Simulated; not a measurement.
Input

```yaml
crystal:
  lattice:
    - [5.0825561393, 0.0, 0.0]
    - [-2.5412780697, 4.4016227328, 0.0]
    - [0.0, 0.0, 8.21354225]
  atoms:
    - { symbol: Hg, position: [0.3333333333, 0.6666666667, 0.25] }
    - { symbol: Hg, position: [0.6666666667, 0.3333333333, 0.75] }
hamiltonian:
  xc: rpbe
  pseudopotentials:
    kind: paw
    paw:
      Hg: "pseudopotentials/Hg.paw"
basis:
  ecutwfc: 420
  fft_grid_basis: typed
kpoints:
  mp_grid: { grid: [8, 8, 5], shift: [0, 0, 0] }
magnetization:
  spin_polarized: false
scf:
  occupations: { method: fermi_dirac, width: 0.1 }
  lower_state_search: "off"
output:
  stress: true
  write_density: true
  write_potential: true
  elf: true
  volumetric_format: npy
```

Terminal output

```
Engine: dft, aarch64-unknown-linux-gnu
Pseudopotentials: kind: paw
Pseudopotential: Hg, paw, valence charge 20, recommended cutoff 420 eV (normal) 
Functional definition: RPBE
  parameter kappa = 0.804
  parameter beta = 0.06672455060314922
  exchange = rpbe_x(kappa = kappa, mu = beta*pi^2/3)
  correlation = pbe_c(beta = beta)
Crystal: 2 atoms, lattice volume = 183.749 Å³
Basis set: ecut = 420 eV, 3609 PW (Γ)
Bands: 24, of which v1, the nominal top of the filled ones, is band 20 counted from 1 (19 counted from 0)
Symmetry: 24 space group operations
Space group: P63/mmc (ITA 194), of the structure as read, at distance tolerance 5.7e-5 Å
k-points: 30 of 320
Non-local potential: Hg, projectors of the file, l = 0: 3, l = 1: 2, l = 2: 2, l = 3: 1
PAW form: soft (Blöchl's): semilocal exchange-correlation on the pseudo side does not see the compensation charge
PAW frozen core: Hg, regenerated for the run's functional, and the local potential with it (the file was generated under x = pbe(κ = 0.804, μ = 0.2195149727645171), c = pbe(β = 0.06672455060314922))
PAW one-centre angular grid: Hg, 590 points (default); XC on 64 Gauss nodes
Initial density: superposition of atomic densities (neutral atoms: chi_scale 0, normalization atom), corrected by the library's trained network
Initial wavefunctions: pseudopotential atomic-orbital guess
Functional: x = rpbe, c = pbe(β = 0.06672455060314922)
SCF iter   1: F=—  HF=-27656.632398 eV  |F-HF|=—  |Δ(HF+E_count)|=         —  Δρ=1.17e-3  dr2=4.57e-3  ethr=1.77e-3  ⟨swp⟩=5.5  Hψ=2935  notcnv=0
SCF iter   2: F=—  HF=-27656.631708 eV  |F-HF|=—  |Δ(HF+E_count)|=   6.89e-4  Δρ=3.90e-4  dr2=6.00e-4  ethr=1.14e-5  ⟨swp⟩=2.1  Hψ=1310  notcnv=0
SCF iter   3: F=—  HF=-27656.631507 eV  |F-HF|=—  |Δ(HF+E_count)|=   2.01e-4  Δρ=1.65e-4  dr2=9.25e-5  ethr=1.50e-6  ⟨swp⟩=2.8  Hψ=1081  notcnv=0
SCF iter   4: F=—  HF=-27656.631424 eV  |F-HF|=—  |Δ(HF+E_count)|=   8.29e-5  Δρ=3.99e-5  dr2=3.32e-6  ethr=2.31e-7  ⟨swp⟩=2.0  Hψ=1080  notcnv=0
iter 5 did not close the SCF: its close was put off for the readings that it lacked (scf_convergence_deferred on its scf_iter line)
SCF iter   5: F=-27656.631424 eV  HF=-27656.631424 eV  |F-HF|=1.05e-8  |Δ(HF+E_count)|=   7.44e-7  Δρ=8.33e-6  dr2=9.68e-8  ethr=8.31e-9  ⟨swp⟩=2.0  Hψ=1080  notcnv=0
SCF iter   6: F=-27656.631424 eV  HF=-27656.631424 eV  |F-HF|=5.42e-9  |Δ(HF+E_count)|=   6.59e-8  Δρ=1.27e-6  dr2=4.23e-9  ethr=2.42e-10  ⟨swp⟩=6.6  Hψ=4868  notcnv=0
SCF 1 converged in 6 iterations: F = -27656.631424 eV  dr2 = 4.23e-9
WARN: The input density's exchange-correlation potential varies sharply where the density is thin. Do not read a vacuum level from v_tot or v_xc, or from such a field of the output density. On a cell that repeats whose density bears no net charge and no dipole along the vacuum's axis use v_es (v_loc + v_h of the components); under efield.dipole_correction with no amplitude use v_es + v_field, which holds any external_charges[].barrier, or the levels of the report's work_function block, which leave it out; under a non-zero efield.amplitude the vacuum is tilted and has no level; on a cell that repeats and bears such a dipole with no correction it is tilted too, and efield.dipole_correction with no amplitude gives each side of its ramp a level where efield: is served; in a cell that repeats whose density bears a net charge (total_charge, or a fill off its count) it is curved and has none; of a slab under crystal.periodic whose density bears no net charge use v_es, which has a level on each side, short of where the two are joined; of another it falls or rises all the way out and has none; of a slab beside external_charges read slab_vacuum_level instead, which it has where they leave it neutral. The grid or the basis barely resolves most such structure, and the values can differ between equally converged runs; as a rule a tighter scf.convergence.dr2_threshold does not remove it. Where the density itself ripples (under the LDA too) a higher basis.ecutwfc lessens it. The files hold the spikes' plane waves up to the density's cutoff. Files: v_tot and the like, and their columns of v_z.tsv (output.write_potential); v_xc and the like, and their columns of v_comp_z.tsv (output.write_potential_components); where files of the output density stand in their place, no point of their own thin density is over the threshold below, and this is of outcome.potential() and, of a run that writes arrays (npy), the arrays of these names. Measured: with its Gaussian average of σ = 0.25 Å subtracted twice, the exchange-correlation potential is over 0.1 eV at 214 of the grid points where the equally averaged density (valence and model cores) is under 1e-3 e/Å³, and 1.72 eV at the most among them, at an averaged density of 8.9e-4 e/Å³. See output.write_potential in the manual, Limitations
SCF converged after 6 iterations
Free energy (F): -27656.631424 eV
Harris-Foulkes:  -27656.631424 eV  (|F-HF|=5.42e-9)
Internal energy: -27656.631424 eV  (E = F + TS)
E sigma→0 (E₀):  -27656.631424 eV
Fermi energy:    0.594672 eV
--- Per-component energies (eV) ---
  E_band       = -1296.940042
  E_kinetic    = 1211.699106
  E_local      = -8687.149838  (includes V_loc(G=0)·N_el)
  E_nonlocal   = 144.616996
  E_hartree    = 3724.130156
  E_xc         = -441.095619
  E_vxc        = -522.426538  (∫ρ·V_xc dr)
  E_paw        = -19922.110450  (= ΣΔE_a)
  E_vpaw       = -891.947354  (= ΣTr[D̂ρ^β])
  E_aug_tail   = 0.001895  (compensation charges beyond the density's cutoff)
  E_ewald      = -3686.608883
  E_core_change = -0.114787  (= ΣΔE_core)
  E_smearing   = -0.000000  (= −TS)
  E_closure    = -0.000000  (closes the sum)
  Σ components = -27656.631424   (vs F -27656.631424, Δ=0.00e0)
--- Stress (GPa, compression-positive) ---
        0.059689       0.000000       0.000000
        0.000000       0.059689       0.000000
        0.000000       0.000000       0.063260
  P = ⅓ Tr σ = 0.0609 GPa (0.609 kbar)
--- Band table (eV; the first three rows and the last of 30) ---
  k-point 0: bands = ["-113.0203", "-113.0203", "-61.5101", "-61.5101", "-61.5101", "-61.5101", "-61.5101", "-61.5101", "-4.9824", "-4.9815", "-4.9783", "-4.9783", "-4.9754", "-4.9754", "-4.9701", "-4.9701", "-4.9441", "-4.9441", "-2.6030", "-1.8085", "2.4994", "5.8644", "5.8644", "6.3843"]
  k-point 1: bands = ["-113.0203", "-113.0203", "-61.5101", "-61.5101", "-61.5101", "-61.5101", "-61.5101", "-61.5101", "-4.9820", "-4.9813", "-4.9805", "-4.9805", "-4.9768", "-4.9768", "-4.9652", "-4.9652", "-4.9455", "-4.9455", "-2.5446", "-1.9099", "2.7592", "5.5835", "5.9113", "5.9113"]
  k-point 2: bands = ["-113.0203", "-113.0203", "-61.5101", "-61.5101", "-61.5101", "-61.5101", "-61.5101", "-61.5101", "-4.9814", "-4.9814", "-4.9813", "-4.9811", "-4.9796", "-4.9796", "-4.9571", "-4.9571", "-4.9500", "-4.9500", "-2.3788", "-2.1409", "3.4579", "4.4465", "6.0371", "6.0371"]
  k-point 29: bands = ["-113.0203", "-113.0203", "-61.5101", "-61.5101", "-61.5101", "-61.5101", "-61.5101", "-61.5101", "-4.9860", "-4.9849", "-4.9757", "-4.9696", "-4.9668", "-4.9607", "-4.9536", "-4.9532", "-4.9438", "-4.9417", "-1.6679", "-1.6307", "2.9787", "3.0999", "3.6419", "3.9615"]
```

Run time: the RPBE equation of state behind this (2 atoms in its input) took 3.1 s of wall time on 2 threads (processor not recorded). The program was a development build.
